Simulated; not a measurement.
Method: DFT PBE, scalar-relativistic, plane waves, PAW. Cutoff 420 eV, Γ-centred meshes of about 0.25 Å⁻¹ or finer for metals and 0.3 Å⁻¹ for insulators (2π included), Gaussian smearing. No spin polarisation.

All energies are static (0 K, no zero-point motion).

Two relaxed structures of Hf3H4:

1.

```cif
data_structure
_symmetry_space_group_name_H-M 'R-3m:H'
_symmetry_Int_Tables_number 166
_cell_length_a 3.2758
_cell_length_b 3.2758
_cell_length_c 24.8828
_cell_angle_alpha 90.000
_cell_angle_beta 90.000
_cell_angle_gamma 120.000
_cell_volume 231.24
loop_
_atom_site_label
_atom_site_type_symbol
_atom_site_symmetry_multiplicity
_atom_site_Wyckoff_symbol
_atom_site_fract_x
_atom_site_fract_y
_atom_site_fract_z
_atom_site_occupancy
Hf1 Hf 6 c 0.00000 0.00000 0.77538 1
Hf2 Hf 3 a 0.00000 0.00000 0.00000 1
H1 H 6 c 0.00000 0.00000 0.85768 1
H2 H 6 c 0.00000 0.00000 0.69392 1
```

2.

```cif
data_structure
_symmetry_space_group_name_H-M 'P-3m1'
_symmetry_Int_Tables_number 164
_cell_length_a 3.2898
_cell_length_b 3.2898
_cell_length_c 8.2445
_cell_angle_alpha 90.000
_cell_angle_beta 90.000
_cell_angle_gamma 120.000
_cell_volume 77.27
loop_
_atom_site_label
_atom_site_type_symbol
_atom_site_symmetry_multiplicity
_atom_site_Wyckoff_symbol
_atom_site_fract_x
_atom_site_fract_y
_atom_site_fract_z
_atom_site_occupancy
Hf1 Hf 2 d 0.33333 0.66667 0.64788 1
Hf2 Hf 1 a 0.00000 0.00000 0.00000 1
H1 H 2 d 0.33333 0.66667 0.91135 1
H2 H 2 c 0.00000 0.00000 0.24642 1
```

Task: Which form is favoured at zero pressure, and by what margin per atom?

Result: Cell 2 is lower, by 51 meV/atom. Cell 1 has space group R-3m (No. 166), 11.0 Å³/atom and no gap on its mesh; cell 2 has space group P-3m1 (No. 164), 11.0 Å³/atom and no gap. Counting H atoms around Hf (those within 1.25 times the shortest such distance or 1.15 times the sum of covalent radii, 1.27 where that leaves under three; a slash parts the counts of unlike sites), cell 1 has Hf 5/6 and cell 2 has Hf 4/8. Both come from trial cells of a structure search.

Spin–orbit coupling, which can matter for Hf, is left out. With hydrogen, zero-point motion can shift such differences by 10 meV/atom or more. With atoms moved at random, cell 2 came back. Cell 1 had no clear such test and can be a saddle point.

Of two of the runs behind this (PBE cell relaxation; inputs of 7 atoms), the shorter took 95 s of wall time and the longer 4.2 min, on one thread of Arm Neoverse V1. Launch command: `dft run input.yaml --threads 1 --pin off --max-ram 2560MiB --backend cpu --events-out ev --progress --plain --runs-dir out`. The hosts were shared, so the times are rough. The program was a development build.
